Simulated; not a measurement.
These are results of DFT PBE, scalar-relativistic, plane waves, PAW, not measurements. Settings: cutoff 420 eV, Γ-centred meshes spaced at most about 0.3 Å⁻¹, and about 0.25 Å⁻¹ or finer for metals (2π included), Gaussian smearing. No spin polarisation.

These are static total energies at zero pressure.

Two forms of SiCl5 were relaxed alike.

A.

```cif
data_structure
_symmetry_space_group_name_H-M 'P-3m1'
_symmetry_Int_Tables_number 164
_cell_length_a 7.5720
_cell_length_b 7.5720
_cell_length_c 10.5104
_cell_angle_alpha 90.000
_cell_angle_beta 90.000
_cell_angle_gamma 120.000
_cell_volume 521.88
loop_
_atom_site_label
_atom_site_type_symbol
_atom_site_symmetry_multiplicity
_atom_site_Wyckoff_symbol
_atom_site_fract_x
_atom_site_fract_y
_atom_site_fract_z
_atom_site_occupancy
Si1 Si 2 d 0.66667 0.33333 0.23466 1
Cl1 Cl 2 c 0.00000 0.00000 0.09532 1
Cl2 Cl 6 i 0.52034 0.47966 0.30034 1
Cl3 Cl 2 d 0.66667 0.33333 0.04128 1
```

B.

```cif
data_structure
_symmetry_space_group_name_H-M 'Pm'
_symmetry_Int_Tables_number 6
_cell_length_a 6.4008
_cell_length_b 7.3362
_cell_length_c 7.3314
_cell_angle_alpha 90.000
_cell_angle_beta 100.740
_cell_angle_gamma 90.000
_cell_volume 338.23
loop_
_atom_site_label
_atom_site_type_symbol
_atom_site_symmetry_multiplicity
_atom_site_Wyckoff_symbol
_atom_site_fract_x
_atom_site_fract_y
_atom_site_fract_z
_atom_site_occupancy
Si1 Si 1 a 0.42080 0.00000 0.35409 1
Cl1 Cl 1 a 0.09952 0.00000 0.31591 1
Cl2 Cl 1 a 0.18039 0.00000 0.80975 1
Cl3 Cl 2 c 0.54768 0.22752 0.48747 1
Cl4 Cl 1 a 0.50756 0.00000 0.09356 1
```

Question: Which form is favoured at zero pressure, and by what margin per atom?

Answer: A is lower, by 253 meV/atom. A has space group P-3m1 (No. 164), 43.5 Å³/atom and a gap of 2.91 eV on its mesh; B has space group Pm (No. 6), 56.4 Å³/atom and no gap. Counting Cl atoms around Si (those within 1.25 times the shortest such distance or 1.15 times the sum of covalent radii, 1.27 where that leaves under three), A and B both have Si 4. A holds Cl–Cl pairs (shortest 2.00 Å); in B the shortest Cl–Cl distance is 2.66 Å. Both come from invented guesses.

No dispersion correction is applied, so the spacing and binding between layers, chains or molecules are poorly described (P-3m1, Pm), and this can change margins and order among such cells. Kohn–Sham gaps at this level usually fall short of measured ones. In Pm an odd number of electrons in the primitive cell allows no gap without spin; a larger cell or a magnetic state could open one. A magnetic state wasn't ruled out in cells without spin, among them Pm. Cells relaxed within their symmetry can be saddle points.
